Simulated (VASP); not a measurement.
ZrH:

```
CELL_PARAMETERS angstrom
-1.60600 1.60600 2.35000
1.60600 -1.60600 2.35000
1.60600 1.60600 -2.35000
ATOMIC_POSITIONS crystal
Zr 0.00000 0.00000 0.00000
H 0.50000 0.50000 0.00000
```

The cell was built by a generator and needn't be a form met in nature.

* Program: VASP 6.6.1
* Task: relaxation of cell and atoms
* Functional: PBE
* Potentials or basis: VASP PAW PBE potentials, release 64 (Zr_sv, H)
* Cutoff: 520 eV
* k mesh: 19 × 19 × 19
* Occupations: gaussian, width 0.1 eV
* Spin: no spin polarisation

At the start: pressure -0.1 GPa; volume 12.12 Å³/atom.

Task: Where does the relaxation end?

Result: Over 14 steps the energy falls by 7.5 meV/atom and the volume is 12.11 Å³/atom (-0.1 %); space group I4/mmm (No. 139, to 0.05 Å).

Step by step:
```
step  energy change (eV)  largest force (eV/Å)  pressure (GPa)  volume (Å³)
   1              0.0000                0.0000           -0.09        24.24
   2             -0.0010                0.0000            0.00        24.22
   3             -0.0045                0.0000            0.24        24.15
   4             -0.0108                0.0000            0.98        23.98
   5             -0.0032                0.0000            3.68        23.59
   6             -0.0126                0.0000            1.52        23.89
   7             -0.0126                0.0000            1.94        23.82
   8             -0.0131                0.0000            1.80        23.86
   9             -0.0137                0.0000            1.38        23.95
  10             -0.0138                0.0000            1.29        23.97
  11             -0.0142                0.0000            1.05        24.02
  12             -0.0149                0.0000            0.33        24.15
  13             -0.0143                0.0000           -1.01        24.40
  14             -0.0150                0.0000           -0.03        24.21
```

Final structure:
```
CELL_PARAMETERS angstrom
-1.55393 1.55393 2.50701
1.55393 -1.55393 2.50701
1.55393 1.55393 -2.50701
ATOMIC_POSITIONS crystal
Zr 0.00000 0.00000 0.00000
H 0.50000 0.50000 0.00000
```

Timing: the PBE cell relaxation behind this (2 atoms in its input) took 4.9 min of wall time on one MPI rank of Intel Xeon 6975P-C (Granite Rapids). Launch command: `mpirun -np 1 vasp_std > vasp.out`. The host was shared with other jobs, which can slow a run.
